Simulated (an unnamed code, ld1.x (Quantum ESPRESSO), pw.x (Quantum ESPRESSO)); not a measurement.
# From atom to crystal: PAW potential for Mg

Mg, PAW, made with ld1.x (Quantum ESPRESSO) 7.5 (PBE, scalar-relativistic). Core [Ne], reference 3s2 3p0. Waves: 3s (bound): rcut 2.70, rcutus 2.90 bohr; 3s channel at 3.1 Ry: rcut 2.70, rcutus 2.90 bohr; 3p (bound, empty): rcut 3.05, rcutus 3.60 bohr; 3p channel at 1.65 Ry: rcut 3.05, rcutus 3.60 bohr; 3d channel at 0.4 Ry: rcut 2.55, rcutus 3.05 bohr; 3d channel at 1.7 Ry: rcut 2.55, rcutus 3.05 bohr. Local part: all-electron potential smoothed inside 2.25 bohr (lloc = -1). Core correction: Bessel-smoothed model core inside 2.65 bohr. Augmentation charge: PSQ, inside the norm-conserving radii.

Atomic tests: cutoffs needed: 6 Ry and 6 Ry (the cutoffs (Ry, on a coarse ladder) from which the occupation-weighted sum of valence levels, in a spherical-Bessel basis at the reference potential, stays within 10 and 1 mRy of its value at 400 Ry); ghost test: no extra level below or beside the all-electron valence levels (s, p, d, f tested) (spherical-Bessel basis up to 400 Ry, 20 bohr box); configuration tests: test run stopped at test 4 of 5 (negative rho).

Crystal test: fcc Mg in pw.x 7.5, no spin, 13³ k-points, Fermi–Dirac smearing 0.01 Ry, cutoffs 40/320 Ry. The reference is all-electron LAPW (unnamed code) with the same functional, mesh and smearing; V0 and B0 come from Birch–Murnaghan fits to the pressures at five volumes. Errors are pseudo minus all-electron; Δ is the rms difference of the E(V) curves that follow from these fits, minima aligned, over ±6 % about the mean V0. Mesh and smearing are coarse, so the numbers serve the comparison and aren't converged zero-temperature values; the lattice is a test structure that the element need not adopt.

```tsv
V (Å³/atom)	P all-electron (GPa)	P pseudo (GPa)
22.038	1.91	1.40
22.618	0.86	0.25
23.198	-0.07	-0.76
23.778	-0.88	-1.65
24.358	-1.60	-2.44
```

All-electron: a0 = 4.524 Å (V0 = 23.15 Å³/atom), B0 = 35.0 GPa.

Pseudopotential: mean pressure error (GPa): -0.68; a0 (Å): 4.498; a0 error (%): -0.58; B0 error (%): +17.0; Δ (meV/atom): 3.3. The largest radius (3.60 bohr) exceeds half the bond length (3.02 bohr), so the spheres overlap, which is one possible source of error among others. This is a poor potential for the solid. Atomic configuration tests: test run stopped at test 4 of 5 (negative rho).

At the middle volume, how do free energy and pressure move when the wave cutoff is lowered (ecutrho held at 320 Ry)?

| cutoff (Ry) | shift of F (meV/atom) | shift of P (GPa) |
| --- | --- | --- |
| 18 | +0.7 | -0.01 |
| 24 | +0.4 | -0.01 |
| 32 | +0.2 | -0.00 |

The run at the middle volume (84 k-points, 7 iterations) took about 9 s on one core of a shared host (Neoverse-V1, 32 threads, 247 GiB, load 11).
